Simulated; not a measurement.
Level of theory: DFT PBE, scalar-relativistic, plane waves, PAW. All cells share a 420 eV cutoff and Γ-centred k meshes spaced at most about 0.3 Å⁻¹ (about 0.25 or finer for metals, 2π included). No spin polarisation.

All energies are static (0 K, no zero-point motion).

Question: Which of these relaxed structures of Si4B is the lowest in energy?
1.

```xyz
5
Lattice="-2.5834 2.5834 2.5834 2.5834 -2.5834 2.5834 2.5834 2.5834 -2.5834" Properties=species:S:1:pos:R:3 pbc="T T T"
Si    1.2917    1.2917   -1.2917
Si    1.2917   -1.2917    1.2917
Si   -1.2917    1.2917    1.2917
Si    1.2917    1.2917    1.2917
B     0.0000    0.0000    0.0000
```

2.

```xyz
5
Lattice="-1.9382 2.6134 4.2459 1.9382 -2.6134 4.2459 1.9382 2.6134 -4.2459" Properties=species:S:1:pos:R:3 pbc="T T T"
Si    1.9382   -1.1921    2.8270
Si    0.0000    3.8055    1.4189
Si    1.9382    1.1921    2.8270
Si    0.0000    1.4214    1.4189
B     0.0000    0.0000    0.0000
```

Answer: 2. The other, cell 1, lies 184 meV/atom higher. Forms: cell 2 Immm; cell 1 Im-3m. Counting Si atoms around B (those within 1.25 times the shortest such distance or 1.15 times the sum of covalent radii, 1.27 where that leaves under three): cell 2 has B 4; cell 1 has B 8. Cell 2 holds Si–Si nets (shortest 2.38 Å); in cell 1 the shortest Si–Si distance is 2.58 Å, near bonding range too. Both come from invented guesses. The lowest form computed isn't among them: it has Si and B ordered on diamond sites, space group I4_1/a (No. 88), 17.0 Å³/atom and lies 291 meV/atom below the best shown. Even the lowest of the cells shown lies +0.43 eV/atom against the elements.

Cells relaxed within their symmetry can be saddle points. Some candidate types were left out of the draw beforehand, so a known form may be missing.
